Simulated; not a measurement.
# SrP: input and output

Input file of the program:

```yaml
crystal:
  lattice:
    - [4.08810185, 7.21191414, 0.02594838]
    - [-4.02010389, 7.17265541, 0.02377298]
    - [0.00163104, 0.0215336, 6.22864013]
  atoms:
    - { symbol: P, position: [0.339379, 0.323321, 0.214865] }
    - { symbol: P, position: [0.324921, 0.329663, 0.828624] }
    - { symbol: P, position: [0.653018, 0.662176, 0.200217] }
    - { symbol: P, position: [0.677014, 0.671242, 0.79586] }
    - { symbol: P, position: [0.988084, 0.00833, 0.324398] }
    - { symbol: P, position: [0.01546, 0.003222, 0.688377] }
    - { symbol: Sr, position: [0.300884, 0.69234, 0.004522] }
    - { symbol: Sr, position: [0.716295, 0.974783, 0.001881] }
    - { symbol: Sr, position: [0.002715, 0.302042, 0.992664] }
    - { symbol: Sr, position: [0.631341, 0.365401, 0.475182] }
    - { symbol: Sr, position: [0.35501, 0.008193, 0.509358] }
    - { symbol: Sr, position: [0.993409, 0.618798, 0.522102] }
kpoints:
  mp_grid: { grid: [3, 3, 3], shift: [0.5, 0.5, 0.0] }
magnetization:
  spin_polarized: false
scf:
  occupations: { method: fermi_dirac }
  lower_state_search: "off"
  max_iter: 200
hamiltonian:
  pseudopotentials: { kind: paw }
  xc: lda
basis:
  ecutwfc: 420
  fft_grid_basis: typed
output:
  forces: true
  stress: true
  eigenvalues: true
  populations: true
  elf: true
  write_potential: true
  volumetric_format: npy
  dos:
    e_range: [-12, 8]
    de: 0.05
    projected: { site_lists: { P: [P], Sr: [Sr] } }
  write_density: true
checkpoint:
  read: saved_state
```

Launched with:

```sh
dft run input.yaml --threads 1 --pin off --max-ram 2560MiB --backend cpu --events-out ev --progress --plain --runs-dir out
```

The saved state is an earlier solution for the same cell, perhaps on another mesh. 

Parts of the output:

```
Free energy (F): -25033.8572 eV
Harris-Foulkes:  -25033.8572 eV  (|F-HF|=5.52e-9)
Internal energy: -25033.8458 eV  (E = F + TS)
E sigma→0 (E₀):  -25033.8515 eV
Entropy (-TS):   -0.0114 eV (-0.951 meV/atom)
Fermi energy:    6.4891 eV
--- Per-component energies (eV) ---
  E_band       = -645.5629
  E_kinetic    = 1883.4171
  E_local      = -4585.8273  (includes V_loc(G=0)·N_el)
  E_nonlocal   = 1444.5791
  E_hartree    = 1125.9040
  E_xc         = -1391.9353
  E_vxc        = -1330.2245  (∫ρ·V_xc dr)
  E_paw        = -18822.0173  (= ΣΔE_a)
  E_vpaw       = -309.3152  (= ΣTr[D̂ρ^β])
  E_aug_tail   = 0.0000  (compensation charges beyond the density's cutoff)
  E_ewald      = -4690.4350
  E_core_change = 2.4689  (= ΣΔE_core)
  E_smearing   = -0.0114  (= −TS)
--- Forces (eV/Å), atoms counted from 1 ---
  atom   1  P     -0.1418    -0.0348    -0.7250
  atom   2  P      0.1946     0.3028     0.3009
  atom   3  P      0.1140     0.3045    -0.7870
  atom   4  P     -0.1138    -0.5945     0.8594
  atom   5  P      0.2766    -0.0930    -0.0753
  atom   6  P     -0.0703    -0.4415    -0.0683
  atom   7  Sr     0.1224     0.0607     0.0037
  atom   8  Sr    -0.6567     0.1195     0.1810
  atom   9  Sr    -0.1594    -0.1565     0.3994
  atom  10  Sr     0.2819    -0.0707     0.4603
  atom  11  Sr     0.1717    -0.1082    -0.1177
  atom  12  Sr    -0.0192     0.7117    -0.4314
--- Stress (GPa, compression-positive) ---
       -4.1947      -0.1021      -0.1817
       -0.1021      -4.7563      -0.1576
       -0.1817      -0.1576      -6.3401
  P = ⅓ Tr σ = -5.0970 GPa (-50.970 kbar)
--- Löwdin populations: 12 sites ---
  site symbol       q [e]
     0      P      6.1892
     1      P      6.1882
     2      P      6.2058
     3      P      6.2166
     4      P      6.1509
     5      P      6.1610
     6     Sr      8.4810
     7     Sr      8.4765
     8     Sr      8.4734
     9     Sr      8.4854
    10     Sr      8.4863
    11     Sr      8.4914
  spilling = 0.0222 (of n_electrons = 90.0000)
```

Absolute energies hang on the potentials; compare differences alone.

Origin: a known structure type with other elements, at an estimated volume, so it need not be a known compound.

How long did it run, and on what?

It took 29 s on 1 thread of Intel(R) Xeon(R) Platinum 8488C (Sapphire Rapids), with other jobs on the host, peak memory 0.6 GiB, starting from a saved density.
